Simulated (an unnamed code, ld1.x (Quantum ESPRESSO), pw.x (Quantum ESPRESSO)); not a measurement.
# Equation-of-state test of one TM potential (Ir)

ld1.x (Quantum ESPRESSO) 7.5 input, shortened:

```
&input
   title='Ir', zed=77., rel=1, dft='PBESOL', iswitch=3,
   config='[Xe] 4f14 5d7 6s2 6p0'
 /
 &inputp
   pseudotype=2, tm=.true., lloc=1,
   nlcc=.true., rcore=1.40
 /
3
6S  1  0   2.00   0.00  3.82  3.82  0.0
5D  3  2   7.00   0.00  1.35  1.35  0.0
6P  2  1   0.00   0.00  3.65  3.65  0.0
 &test
   configts(1)='5d7 6s2 6p0'
 /
```

Crystal test: bcc Ir in pw.x 7.5, no spin, 15³ k-points, Fermi–Dirac smearing 0.01 Ry, cutoffs 85/340 Ry. The reference is all-electron LAPW (unnamed code) with the same functional, mesh and smearing; V0 and B0 come from Birch–Murnaghan fits to the pressures at five volumes. Errors are pseudo minus all-electron; Δ is the rms difference of the E(V) curves that follow from these fits, minima aligned, over ±6 % about the mean V0. Mesh and smearing are coarse, so the numbers serve the comparison and aren't converged zero-temperature values; the lattice is a test structure that the element need not adopt.

```
V (Å³/atom)  P all-electron (GPa)  P pseudo (GPa)
     13.847                 20.24           54.98
     14.212                  9.56           40.19
     14.576                  0.36           27.43
     14.940                 -7.55           16.42
     15.305                -14.36            6.92
```

All-electron: a0 = 3.079 Å (V0 = 14.59 Å³/atom), B0 = 339.1 GPa.

Pseudopotential: mean pressure error (GPa): +27.54. The pressure does not cross zero within the volumes sampled, so no fit is given. The largest radius (3.82 bohr) exceeds half the bond length (2.52 bohr), so the spheres overlap, which is one possible source of error among others. This is a poor potential for the solid. Atomic configuration tests: 2 of 7 tests not solved or not reliable.

**Question.** At the middle volume, how do free energy and pressure move when the wave cutoff is lowered (ecutrho kept at four times it)?

**Answer.**

```csv
cutoff (Ry),shift of F (meV/atom),shift of P (GPa)
38,+121.7,-3.82
51,+86.8,-1.26
68,+16.2,-1.12
```

The run at the middle volume (120 k-points, 6 iterations) took about 13 s on one core of a shared host (Neoverse-V2, 192 threads, 742 GiB, load 53).
